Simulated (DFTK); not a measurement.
NbW: single point with PBE

NbW:

```xyz
2
Lattice="0.0000 2.6793 2.6793 2.6793 0.0000 2.6793 2.6793 2.6793 0.0000" Properties=species:S:1:pos:R:3 pbc="T T T"
Nb    0.0000    0.0000    0.0000
W     2.6793    2.6793    2.6793
```

The cell was built by a generator and needn't be a form met in nature.

```yaml
Program: DFTK 0.8.2
Task: single point
Functional: PBE
Potentials_or_basis: dojo.nc.sr.pbe.v0_4_1.standard.upf (PBE)
Cutoff: 1116 eV
k_mesh: 9 × 9 × 9
Occupations: fermi-dirac, width 0.05 eV
Spin: no spin polarisation
Valence_electrons: Nb 13, W 14
SCF_tolerance_on_the_density: 1e-06
```

- Pressure: 0.0 GPa
- Band gap on the k mesh: none (metal or under the smearing width)

Levels at points of the mesh, in eV from the Fermi level:
| k point | band 11 | band 12 | band 13 | band 14 | band 15 | band 16 | band 17 | band 18 |
| --- | --- | --- | --- | --- | --- | --- | --- | --- |
| (0.00, 0.00, 0.00) | -3.43 | -3.05 | -3.05 | -3.05 | 4.97 | 4.97 | 4.97 | 7.50 |

Wall time 3 min on 1 thread of Intel(R) Xeon(R) Platinum 8488C (Sapphire Rapids), with other jobs on the host, peak memory 1.8 GiB.

The run has no spin-orbit coupling, so splittings on W are missing.
